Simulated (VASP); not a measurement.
**VASP 6.6.1 run: BaF₂**

INCAR

```
NSW = 0
EDIFF = 1E-7
NBANDS = 19
PREC = Accurate
LWAVE = .FALSE.
LCHARG = .FALSE.
LREAL = .FALSE.
IBRION = -1
NELM = 120
SIGMA = 0.02
GGA = PE
ENCUT = 520
LASPH = .TRUE.
ISIF = 2
ISMEAR = -1
```

KPOINTS

```
KPOINTS created by Atomic Simulation Environment
0
Gamma
2 2 2
0 0 0
```

POSCAR

```
Ba F
 1.0000000000000000
     0.0000000000000000    3.1126495907999998    3.0829897821999999
     3.1126495907999998    0.0000000000000000    3.0829897821999999
     3.1126495907999998    3.1126495907999998    0.0000000000000000
 Ba  F
   1   2
Cartesian
  0.0000000000000000  0.0000000000000000  0.0000000000000000
  1.5563247953999997  1.5563247953999997  1.5414948910999999
  4.6689743861999986  4.6689743861999986  4.6244846732999996
```

The recommended PBE PAW datasets give the neutral cell 24 valence electrons.

Command

```
mpirun -np 1 vasp_std
```

OSZICAR

```
N       E                     dE             d eps       ncg     rms          rms(c)
DAV:   1     0.163161867668E+03    0.16316E+03   -0.13068E+04   152   0.117E+03
DAV:   2    -0.111763112900E+02   -0.17434E+03   -0.16898E+03   205   0.267E+02
DAV:   3    -0.187629220811E+02   -0.75866E+01   -0.75645E+01   181   0.585E+01
DAV:   4    -0.188530105789E+02   -0.90088E-01   -0.90074E-01   202   0.641E+00
DAV:   5    -0.188547009350E+02   -0.16904E-02   -0.16903E-02   172   0.668E-01    0.858E+00
DAV:   6    -0.170306820221E+02    0.18240E+01   -0.71160E+00   155   0.207E+01    0.417E+00
DAV:   7    -0.170274572274E+02    0.32248E-02   -0.30132E-01   168   0.380E+00    0.219E+00
DAV:   8    -0.170458119381E+02   -0.18355E-01   -0.64492E-02   152   0.268E+00    0.314E-01
DAV:   9    -0.170518778997E+02   -0.60660E-02   -0.11984E-02   183   0.775E-01    0.139E-01
DAV:  10    -0.170548019567E+02   -0.29241E-02   -0.33311E-03   163   0.356E-01    0.322E-02
DAV:  11    -0.170548036398E+02   -0.16831E-05   -0.13797E-04   178   0.936E-02    0.205E-02
DAV:  12    -0.170548223830E+02   -0.18743E-04   -0.48446E-05   167   0.463E-02    0.331E-03
DAV:  13    -0.170548226864E+02   -0.30339E-06   -0.61279E-07   181   0.593E-03    0.172E-03
DAV:  14    -0.170548231993E+02   -0.51296E-06   -0.19648E-07   164   0.316E-03    0.555E-04
DAV:  15    -0.170548232939E+02   -0.94537E-07   -0.10748E-08   127   0.843E-04
   1 F= -.17054823E+02 E0= -.17054823E+02  d E =-.291873E-12
```

From OUTCAR

```
k-points           NKPTS =      4   k-points in BZ     NKDIM =      4   number of bands    NBANDS=     19

   NELECT =      24.0000    total number of electrons

   dimension x,y,z NGX =    36 NGY =   36 NGZ =   36
   dimension x,y,z NGXF=    72 NGYF=   72 NGZF=   72

  energy-cutoff  :      520.00
  volume of cell :       59.74
      direct lattice vectors                 reciprocal lattice vectors
     0.000000000  3.112649591  3.082989782    -0.160634850  0.160634850  0.162180233
     3.112649591  0.000000000  3.082989782     0.160634850 -0.160634850  0.162180233
     3.112649591  3.112649591  0.000000000     0.160634850  0.160634850 -0.162180233

 k-points in reciprocal lattice and weights: KPOINTS created by Atomic Simulation Env
   0.00000000  0.00000000  0.00000000       0.125
   0.50000000  0.00000000  0.00000000       0.500
   0.50000000  0.50000000  0.00000000       0.125
   0.50000000  0.00000000  0.50000000       0.250

 E-fermi :  -1.5540

 k-point     1 :       0.0000    0.0000    0.0000
  band No.  band energies     occupation
      1     -25.1878      2.00000
      2     -20.9723      2.00000
      3     -20.9303      2.00000
      4     -10.0299      2.00000
      5     -10.0299      2.00000
      6     -10.0296      2.00000
      7      -3.5445      2.00000
      8      -3.5348      2.00000
      9      -3.5348      2.00000
     10      -2.1323      2.00000
     11      -2.1323      2.00000
     12      -2.1027      2.00000
     13       4.6764      0.00000
     14       7.0448      0.00000
     15       7.1340      0.00000
     16       9.2652      0.00000
     17       9.2652      0.00000
     18       9.3508      0.00000
     19      13.3174      0.00000

 k-point     2 :       0.5000    0.0000    0.0000
  band No.  band energies     occupation
      1     -24.9799      2.00000
      2     -21.2135      2.00000
      3     -21.0509      2.00000
      4     -10.1949      2.00000
      5     -10.1901      2.00000
      6     -10.1745      2.00000
      7      -3.1409      2.00000
      8      -3.1251      2.00000
      9      -2.7105      2.00000
     10      -2.4010      2.00000
     11      -2.2197      2.00000
     12      -2.2111      2.00000
     13       7.0056      0.00000
     14       7.0802      0.00000
     15       7.0936      0.00000
     16       7.7043      0.00000
     17       9.4786      0.00000
     18       9.4824      0.00000
     19      11.7912      0.00000

 k-point     3 :       0.5000    0.5000    0.0000
  band No.  band energies     occupation
      1     -24.9053      2.00000
      2     -21.2813      2.00000
      3     -21.1007      2.00000
      4     -10.4216      2.00000
      5     -10.4216      2.00000
      6      -9.8828      2.00000
      7      -3.5769      2.00000
      8      -2.4116      2.00000
      9      -2.4115      2.00000
     10      -2.3733      2.00000
     11      -2.3733      2.00000
     12      -2.1448      2.00000
     13       5.1725      0.00000
     14       6.9601      0.00000
     15       8.5626      0.00000
     16       9.8660      0.00000
     17       9.8660      0.00000
     18      10.8448      0.00000
     19      12.8959      0.00000

 ...

  Total        0.9448365      0.9448365      1.1078233      0.0000000      0.0000000     -0.0000000
  in kB       25.3398894     25.3398894     29.7110851      0.0000000      0.0000000     -0.0000000
  external PRESSURE =      26.7969546 kB  Pullay stress =       0.0000000 kB

 POSITION                                       TOTAL-FORCE (eV/Angst)
 -----------------------------------------------------------------------------------
      0.00000      0.00000      0.00000        -0.000000      0.000000     -0.000000
      1.55632      1.55632      1.54149         0.000000      0.000000      0.000000
      4.66897      4.66897      4.62448        -0.000000     -0.000000     -0.000000
 -----------------------------------------------------------------------------------
    total drift:                                0.000000      0.000000      0.000000

  FREE ENERGIE OF THE ION-ELECTRON SYSTEM (eV)
  ---------------------------------------------------
  free  energy   TOTEN  =       -17.0548232939 eV

  energy  without entropy=      -17.0548232939  energy(sigma->0) =      -17.05482329
```

It converged. Results: gap between bands v and c on the k mesh 6.78 eV; least direct gap on the k mesh 6.78 eV; pressure 2.7 GPa. Band v is the last that the valence electrons fill when counted band by band, and c is the next.

These settings aren't sound, so the numbers aren't properties of the crystal.

On sound settings PBE gives a gap of 6.74 eV on its mesh and a pressure of 2.2 GPa for the intended cell.

The run took about 9.4 s on one core of a shared host (Intel Xeon Platinum 8488C) and held 0.19 GiB at most.
